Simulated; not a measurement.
## Zn started at a second open point in chalcopyrite CuGaSe2, 65 atoms, charge +2

All numbers come from an electronic-structure code (PAW, plane waves, no spin–orbit coupling) at the single k point (¼, ¼, ¼) without its symmetry partners. The atoms were relaxed with PBEsol in a fixed cell; other functionals are single points on those atoms unless said otherwise. The valence top and gap of the host come from the perfect supercell at Γ, which can miss a band edge that doesn't fold there, PBEsol gap 0.10 eV, HSE06 gap 1.39 eV. The charge correction uses an assumed dielectric constant of 11.

Cell: a = 11.140 Å, b = 11.140 Å, c = 11.071 Å, α = 90.00°, β = 90.00°, γ = 90.00°.

Nearest atoms after relaxation, from the placed atom (for vacancies from the middle of the vacant sites): Se at 2.49 Å, Se at 2.50 Å, Se at 2.50 Å, Se at 2.53 Å, Cu at 2.55 Å, Cu at 2.63 Å, Cu at 2.67 Å, Ga at 2.99 Å.

Chemical potentials μ are those of reference phases of the elements at zero temperature by the same functional (the usual solids, diamond for C, grey Sn, and the molecules H2, N2, O2, F2, Cl2, Br2 and S8).

```csv
functional,E(defect) − E(host) − Σ nμ + q·E_VBM (eV),monopole (eV),alignment (eV),formation energy at E_F = VBM (eV),moment (μB),"wall time, shared host"
PBEsol,0.89,0.67,0.09,1.65,0 (no spin),7.2 s on NVIDIA GB200 (relaxation)
HSE06,-0.10,0.67,0.13,0.70,0 (no spin),49 s on NVIDIA GB200
```

HSE06 one-electron levels near the gap (the ten most localised at most), from the host's valence top, not corrected for the charge's images:

| level (eV) | spin | filling | atoms sharing it | element of the atom with most weight |
| --- | --- | --- | --- | --- |
| -0.17 | both | 2.00 | 50.7 | spread |
| -0.14 | both | 2.00 | 48.5 | spread |

All elements are taken at their own reference at once; growth conditions shift these energies, within the limits that competing phases set.

One k point and a cell of this size can leave errors of several tenths of an eV in such numbers.
